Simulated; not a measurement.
Theory: DFT PBE, scalar-relativistic, plane waves, PAW. Cutoff 420 eV, Γ-centred meshes of about 0.25 Å⁻¹ or finer for metals and 0.3 Å⁻¹ for insulators (2π included), Gaussian smearing. No spin polarisation.

These are static total energies at zero pressure.

Two relaxed structures of Mg5O:

A.

```cif
data_structure
_symmetry_space_group_name_H-M 'P6_3/mmc'
_symmetry_Int_Tables_number 194
_cell_length_a 3.1476
_cell_length_b 3.1476
_cell_length_c 25.5870
_cell_angle_alpha 90.000
_cell_angle_beta 90.000
_cell_angle_gamma 120.000
_cell_volume 219.53
loop_
_atom_site_label
_atom_site_type_symbol
_atom_site_symmetry_multiplicity
_atom_site_Wyckoff_symbol
_atom_site_fract_x
_atom_site_fract_y
_atom_site_fract_z
_atom_site_occupancy
Mg1 Mg 4 f 0.33333 0.66667 0.45177 1
Mg2 Mg 4 f 0.33333 0.66667 0.64929 1
Mg3 Mg 2 c 0.66667 0.33333 0.75000 1
O1 O 2 a 0.00000 0.00000 0.50000 1
```

B.

```cif
data_structure
_symmetry_space_group_name_H-M 'P3m1'
_symmetry_Int_Tables_number 156
_cell_length_a 3.2399
_cell_length_b 3.2399
_cell_length_c 13.2130
_cell_angle_alpha 90.000
_cell_angle_beta 90.000
_cell_angle_gamma 120.000
_cell_volume 120.12
loop_
_atom_site_label
_atom_site_type_symbol
_atom_site_symmetry_multiplicity
_atom_site_Wyckoff_symbol
_atom_site_fract_x
_atom_site_fract_y
_atom_site_fract_z
_atom_site_occupancy
Mg1 Mg 1 a 0.00000 0.00000 0.02370 1
Mg2 Mg 1 b 0.33333 0.66667 0.22702 1
Mg3 Mg 1 c 0.66667 0.33333 0.80654 1
Mg4 Mg 1 a 0.00000 0.00000 0.41664 1
Mg5 Mg 1 b 0.33333 0.66667 0.61038 1
O1 O 1 b 0.33333 0.66667 0.07572 1
```

Question: Which is lower in energy, and by how much?

Answer: They are level within the accuracy (2 meV/atom apart, with A the lower in these runs). A has space group P6_3/mmc (No. 194), 18.3 Å³/atom and no gap on its mesh; B has space group P3m1 (No. 156), 20.0 Å³/atom and no gap. Counting Mg atoms around O (those within 1.25 times the shortest such distance or 1.15 times the sum of covalent radii), A has O 6 and B has O 4. Both come from trial cells of a structure search, whose lowest cell (P-3m1, 18.2 Å³/atom) lies 44 meV/atom below the lower of the two.

For metals, differences of a few meV/atom aren't resolved. Trial moments fell under 0.15 μB along the way in P6_3/mmc and P3m1; another start might hold them. With atoms moved at random, A and B came back. Some types were kept out of the candidates beforehand, so the set may lack a known form.

Both structures are close-packed Mg metal with oxygen ordered into single interstitial sheets, in octahedral holes in A and tetrahedral holes in B. Oxygen takes up only a small part of the Mg valence electrons, so the remaining layers stay metallic and neither cell has a gap. The tetrahedral hole is the smaller one, and oxygen there pushes the Mg layers apart, which fits the larger volume of B. Its fewer Mg–O contacts are shorter and individually stronger, and this probably offsets the loss of coordination and leaves the two nearly level. Compression should favour the denser A.

Neither is the ground state at this composition, since the P-3m1 cell lies clearly lower. That cell has almost the same volume as A, so packing density alone can't account for its advantage. Nor does the comparison show that any Mg5O phase would form: MgO is the only well-established bulk oxide at ordinary pressure, and oxygen barely dissolves in Mg, so separation into Mg and MgO is the expected outcome.

Wall time of the runs with 6 to 12 atoms in the input, where recorded: PBE single point (4 runs), 9.3 to 11 s each; PBE cell relaxation (3 runs), 49 to 58 s each. They ran on one thread of Intel Xeon 6975P-C (Granite Rapids). Launch command: `dft run input.yaml --threads 1 --pin off --max-ram 2560MiB --backend cpu --events-out ev --progress --plain --runs-dir out`. Each time covers all that its run computed. The hosts were shared, and the program was a development build.
